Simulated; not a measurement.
## How well defined is a computed U? AcCl3 by linear response

```xyz
8
Lattice="7.6382 0.0000 0.0000 -3.8191 6.6148 0.0000 0.0000 0.0000 4.5503" Properties=species:S:1:pos:R:3 pbc="T T T"
Ac    0.0000    4.4099    1.1376
Ac    3.8191    2.2049    3.4127
Cl    1.8064    1.9918    1.1376
Cl    5.0101    0.5685    1.1376
Cl    4.6408    4.0546    1.1376
Cl    2.0127    4.6231    3.4127
Cl   -1.1910    6.0464    3.4127
Cl   -0.8217    2.5602    3.4127
```

Plane waves and PAW, scalar-relativistic (no spin–orbit coupling), 4×4×4 or 4×4×6 k-mesh, space group P6_3/m; spin: none. U acts on the Ac 5f shell and is computed by perturbation theory on the q mesh given, once or until it repeats.

Q: Which U does each protocol give?

A: 
| k-mesh | functional | mode | start | q mesh | projectors | cutoff (eV) | U (eV) | occupation in the last response cycle | gap with U |
| --- | --- | --- | --- | --- | --- | --- | --- | --- | --- |
| 4×4×4 | PBE | one shot | U = 0 | 2×2×2 | all electron orthogonalised atomic | 600 | Ac 5f: 0.98 | 0.54 | 5.09 eV |
| 4×4×4 | PBE | self-consistent | U = 0 | 2×2×2 | all electron orthogonalised atomic | 600 | Ac 5f: 0.91 | 0.51 | 5.09 eV |
| 4×4×6 | PBE | one shot | U = 0 | 2×2×3 | all electron orthogonalised atomic | 600 | Ac 5f: 0.98 | 0.54 | 5.09 eV |
| 4×4×4 | PBEsol | one shot | U = 0 | 2×2×2 | all electron orthogonalised atomic | 600 | Ac 5f: 0.98 | 0.55 | 4.95 eV |
| 4×4×4 | PBE | one shot | U = 0 | 2×2×2 | all electron atomic | 600 | Ac 5f: 0.36 | 1.55 | 5.08 eV |

U is the difference of the inverse responses of the shell's occupation to a shift of its level, χ0⁻¹ − χ⁻¹. For the run that gives 0.36 eV: 1/(-0.2377) − 1/(-0.2192) = -4.21 + 4.56 = 0.35 eV (rounding, and the run's inverting the responses of all sites together, shift the last digit). χ0 is the response at fixed potentials; the self-consistent χ is smaller in size, because the electrons' repulsion opposes the change. With all else alike, changing the projectors from all electron orthogonalised atomic to all electron atomic moves U by -0.62 eV; changing the functional from PBE to PBEsol leaves U the same to 0.01 eV; changing the mode from one shot to self-consistent moves U by -0.07 eV. The values for Ac 5f spread over 0.6 eV, so a U holds for its own projectors and protocol alone.

Caveats: the cell was built from a structure type's sites at the measured volume; the q mesh was changed only together with the k-mesh, which moved U by 0.00 eV.

The spread in U mainly reflects how the 5f shell is defined, since changing the projectors matters far more than changing the functional or iterating to self-consistency. Ac(III) has a formally empty 5f shell, so the occupation of 0.54 does not indicate an f electron. It probably comes from Cl 3p density that mixes into, or merely overlaps with, the 5f projectors. Without orthogonalisation the same density is counted more generously, and the occupation rises to 1.55. The response then describes ligand-like charge as much as a localised shell, which would explain the lower U.

The PBE gap barely notices, staying at 5.08 to 5.09 eV while U runs from 0.36 to 0.98 eV. This suggests a conduction-band edge with little 5f weight, more likely Ac 6d in character, above a valence band of Cl 3p. The gap is therefore a poor test of which U is better. Nor do these small values measure the repulsion between f electrons in later actinides, where the shell is actually occupied.

Time and hardware: 5 timed runs behind this (inputs of 8 atoms) took 63 s to 2.9 min of wall time each (median 64 s), on 8 threads of Arm Neoverse V1. Launch command: `dft run input.yaml --threads 8 --pin off --max-ram 12288MiB --backend cpu --events-out ev --progress --plain --runs-dir out`. The hosts were shared with other jobs. The program was a development build.
